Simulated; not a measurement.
Ti3SiO8 on the sites of tetragonal HfO2 (relaxed group Pmm2) (it has left that coordination), relaxed with r2SCAN. It is orthorhombic, Pmm2 (No. 25); conventional cell a = 3.639 Å, b = 5.878 Å, c = 6.048 Å, 10.78 Å³ an atom. Ti is surrounded by 6 O at 1.79–2.19 Å and 2 Ti at 2.91–2.97 Å; Ti is surrounded by 6 O at 1.81–2.29 Å; O is surrounded by 1 Si at 1.69 Å and 1 Ti at 1.81 Å; O is surrounded by 1 Si at 1.93 Å and 3 Ti at 1.94–2.29 Å; O is surrounded by 4 Ti at 1.96–2.16 Å; O is surrounded by 2 Ti at 1.82 Å; Si is surrounded by 6 O at 1.69–1.93 Å; O is surrounded by 2 Si at 1.87 Å and 2 Ti at 2.19 Å (further sites aren't listed).

```cif
data_structure
_symmetry_space_group_name_H-M 'Pmm2'
_symmetry_Int_Tables_number 25
_cell_length_a 3.6388
_cell_length_b 5.8782
_cell_length_c 6.0476
_cell_angle_alpha 90.000
_cell_angle_beta 90.000
_cell_angle_gamma 90.000
_cell_volume 129.35
loop_
_atom_site_label
_atom_site_type_symbol
_atom_site_symmetry_multiplicity
_atom_site_Wyckoff_symbol
_atom_site_fract_x
_atom_site_fract_y
_atom_site_fract_z
_atom_site_occupancy
Ti1 Ti 2 g 0.00000 0.74731 0.07036 1
Ti2 Ti 1 c 0.50000 0.00000 0.44921 1
O1 O 2 h 0.50000 0.72641 0.58571 1
O2 O 2 h 0.50000 0.72518 0.18041 1
O3 O 1 a 0.00000 0.00000 0.33034 1
O4 O 1 a 0.00000 0.00000 0.89663 1
Si1 Si 1 d 0.50000 0.50000 0.41224 1
O5 O 1 b 0.00000 0.50000 0.34142 1
O6 O 1 b 0.00000 0.50000 0.89722 1
```

3 runs of the program on this cell differ in the functional (and in the settings that go with it). Levels are in eV from each run's valence top; v1 is the last filled band, c1 the first empty one.

Run A, mean stress 0.0 GPa (compression positive):
```tsv
point	v4	v3	v2	v1	c1	c2
Γ	-0.70	-0.54	-0.23	-0.13	3.56	3.95
X	-0.88	-0.59	-0.53	-0.24	3.34	3.67
S	-0.68	-0.59	-0.37	-0.35	3.29	3.75
Y	-1.09	-0.80	-0.50	-0.32	3.70	4.03
Z	-1.05	-0.45	-0.43	-0.13	3.58	4.12
U	-0.48	-0.28	-0.25	-0.05	3.47	3.74
```

Run B, mean stress -2.3 GPa (compression positive):
```tsv
point	v4	v3	v2	v1	c1	c2
Γ	-0.77	-0.58	-0.30	-0.15	5.59	5.93
X	-0.93	-0.67	-0.57	-0.31	5.34	5.66
S	-0.76	-0.67	-0.41	-0.40	5.29	5.75
Y	-1.18	-0.89	-0.56	-0.36	5.73	6.08
Z	-1.15	-0.53	-0.46	-0.16	5.61	6.13
U	-0.56	-0.31	-0.28	-0.05	5.48	5.76
```

Run C, mean stress -2.2 GPa (compression positive):
```tsv
point	v4	v3	v2	v1	c1	c2
Γ	-0.76	-0.57	-0.30	-0.15	4.82	5.16
X	-0.92	-0.66	-0.56	-0.30	4.58	4.89
S	-0.76	-0.66	-0.40	-0.40	4.53	4.98
Y	-1.16	-0.88	-0.55	-0.35	4.96	5.31
Z	-1.14	-0.52	-0.45	-0.16	4.84	5.36
U	-0.55	-0.30	-0.28	-0.04	4.71	4.99
```

Question: Match the runs to r2SCAN, HSE06, PBE0.

Answer: A is r2SCAN, B is PBE0, C is HSE06. In order of the gap: r2SCAN 3.29, HSE06 4.53, PBE0 5.29 eV. The stress vanishes for r2SCAN, which relaxed the cell.

These are computed values for a spin-unpolarised cell that may be hypothetical; none is a measurement.

The stress of a hybrid is loosely converged in these runs.

The meshes of the hybrids are coarse, so their gaps aren't converged to the digits shown.

Wall time of the runs with 12 atoms in the input: PBE band structure, 6.3 s; r2SCAN single point, 8.8 s; r2SCAN relaxation, 44 s; PBE0 single point, 72 s; HSE06 single point, 96 s; PBE relaxation, 2.4 min. They ran on one NVIDIA H100 GPU, with 2 threads of AMD EPYC 7R13 (Zen 3). Each time covers all that its run computed. The hosts were shared, and the program was a development build.
